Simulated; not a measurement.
## Polymorphs of Ba2Be

All numbers below come from DFT PBE, scalar-relativistic, plane waves, PAW. All cells share a 420 eV cutoff and Γ-centred k meshes spaced at most about 0.3 Å⁻¹ (about 0.25 or finer for metals, 2π included). No spin polarisation.

Energies over the elements count from the elements' standard structures at the same level, with no fitted energy shifts.

All energies are static (0 K, no zero-point motion). Larger cells and other orderings weren't all tried, so the list isn't exhaustive. The k mesh leaves some 4 meV/atom of noise in the energy of each metallic cell.

Invented guesses were relaxed alike, and ends that match in structure were merged. ΔE counts from the first row. Coordination counts all near atoms (those within 1.25 times the shortest distance at each site; a plus sign parts nearer from farther groups; a slash parts the counts of unlike sites). The ends were matched against large subsets of the Crystallography Open Database and the Materials Project, so a missing match doesn't prove that a structure is unreported.

```csv
#,reached from,type and space group,atoms,Å³/atom,coordination,ΔE (meV/atom),gap on mesh (eV),in databases
1,Sn2Ru type (I4/mcm),I4/mcm (No. 140),6,40.3,"Ba 4+6, Be 10",0,0.00,no match
2,NdS2 type (P4/nmm),P4/nmm (No. 129),6,39.9,"Ba 1/4+4, Be 5",38,0.00,no match
3,random cell,"fluorite, Fm-3m (No. 225)",3,42.1,"Ba 4+6, Be 8",46,0.00,no match
4,ZrB2 type (P6/mmm),P6/mmm (No. 191),3,34.3,"Ba 11, Be 14",325,0.00,no match
5,Cu2O type (Pn-3m),"cuprite, Pn-3m (No. 224)",6,56.3,"Ba 2, Be 4",352,0.00,no match
6,BiAu2 type (Fd-3m),"cubic Laves (C15), Fd-3m (No. 227)",6,41.8,"Ba 6+6, Be 16",744,0.00,no match
```

The lowest: Space group I4/mcm (No. 140), tetragonal, a = 7.999 Å, c = 7.562 Å. Around Ba lie 4 Be at 3.45 Å, 6 Ba at 3.95–4.08 Å and 1 Ba at 4.51 Å; Be is surrounded by 8 Ba at 3.45 Å and 2 Be at 3.78 Å. Its energy over the elements is +0.42 eV/atom. The separate elements lie lower, so it is unstable against them. An observed structure of this formula, if there is one, may be missing.

```cif
data_structure
_symmetry_space_group_name_H-M 'P 1'
_symmetry_Int_Tables_number 1
_cell_length_a 6.8034
_cell_length_b 6.8034
_cell_length_c 6.8034
_cell_angle_alpha 107.992
_cell_angle_beta 107.992
_cell_angle_gamma 112.472
_cell_volume 241.92
loop_
_atom_site_label
_atom_site_type_symbol
_atom_site_fract_x
_atom_site_fract_y
_atom_site_fract_z
_atom_site_occupancy
Ba1 Ba 0.69941 0.19941 0.89882 1
Ba2 Ba 0.80059 0.69941 0.50000 1
Ba3 Ba 0.19941 0.30059 0.50000 1
Ba4 Ba 0.30059 0.80059 0.10118 1
Be1 Be 0.25000 0.25000 0.00000 1
Be2 Be 0.75000 0.75000 0.00000 1
```

The second: Space group P4/nmm (No. 129), tetragonal, a = 5.400 Å, c = 8.218 Å. Around Ba on a site of symmetry -4m2 lie 4 Be at 3.27 Å, 4 Ba at 3.82 Å and 4 Ba at 4.15 Å; Ba on a site of symmetry 4mm has 1 Be at 3.21 Å, 4 Be at 4.04 Å and 8 Ba at 4.15–4.27 Å; Be is surrounded by 5 Ba at 3.21–3.27 Å and 4 Ba at 4.04 Å. Counting all near atoms, the first has Ba 4+6, Be 10 and the second has Ba 1/4+4, Be 5. Shaken at random and relaxed again, row 1 came back. Shaken at random and relaxed again, row 2 came back. Shaken at random and relaxed again, row 3 came back. Cells without such a test can be saddle points.

```
Ba Be
1.0
     5.39968    0.00000    0.00000
     0.00000    5.39968    0.00000
     0.00000    0.00000    8.21846
Ba Be
4 2
Direct
  0.00000 0.00000 0.00000
  0.50000 0.50000 0.00000
  0.00000 0.50000 0.61587
  0.50000 0.00000 0.38413
  0.00000 0.50000 0.22512
  0.50000 0.00000 0.77488
```

Some candidate types were left out of the draw beforehand, so a known form may be missing.
